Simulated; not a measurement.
The calculation used DFT PBE, scalar-relativistic, plane waves, PAW. Cutoff 420 eV, Γ-centred meshes of about 0.25 Å⁻¹ or finer for metals and 0.3 Å⁻¹ for insulators (2π included), Gaussian smearing. No spin polarisation.

All energies are static (0 K, no zero-point motion).

Two forms of SnGe2N2 were relaxed alike.

A. Space group C2/m (No. 12), monoclinic, a = 5.474 Å, b = 3.057 Å, c = 9.007 Å, β = 90.7°. Around Sn lie 4 N at 2.92 Å and 6 Sn at 3.06–3.13 Å; Ge has 3 N at 1.98 Å; N is surrounded by 3 Ge at 1.98 Å and 2 Sn at 2.92 Å.

B. Space group P-6m2 (No. 187), hexagonal, a = 3.095 Å, c = 13.037 Å. Sn has 6 Sn at 3.10 Å; Ge is surrounded by 3 N at 1.90 Å and 1 Ge at 2.56 Å; N has 3 Ge at 1.90 Å.

Task: Which form is favoured at zero pressure, and by what margin per atom?

Result: B is lower, by 59 meV/atom. A has space group C2/m (No. 12), 15.1 Å³/atom and no gap on its mesh; B has space group P-6m2 (No. 187), 21.6 Å³/atom and no gap. Counting N atoms around Ge and Sn (those within 1.25 times the shortest such distance or 1.15 times the sum of covalent radii, 1.27 where that leaves under three; a plus sign parts nearer from farther groups; the shortest distance is added where it exceeds 1.18 times the sum of covalent radii), A has Sn 4+2 from 2.9 Å, Ge 3 and B has Sn 6+6 from 4.9 Å, Ge 3. B holds Ge–Ge pairs (shortest 2.56 Å); in A the shortest Ge–Ge distance is 2.88 Å, near bonding range too. Even the lower one lies +0.25 eV/atom against the reference forms of the elements (uncorrected), so neither is stable at this level. Both come from trial cells of a structure search.

No dispersion correction is applied, so the spacing and binding between layers, chains or molecules are poorly described (P-6m2), and this can change margins and order among such cells. B has imaginary phonons (to 104i cm⁻¹), so it is a saddle point at this level. A kick in its own cell came back all the same. Other cells relaxed within their symmetry can be saddle points.

Wall times, where recorded: PBE cell relaxation (2 runs, 5 atoms), 54 s to 5.8 min each on one thread; PBE phonon run, 12 min on 3 threads. They ran on Arm Neoverse V1. Launch command of the longest: `dft run input.yaml --threads 3 --pin off --max-ram 7680MiB --backend cpu --events-out ev --progress --plain --runs-dir out`. This isn't a like-for-like benchmark. The hosts were shared with other jobs. The program was a development build.
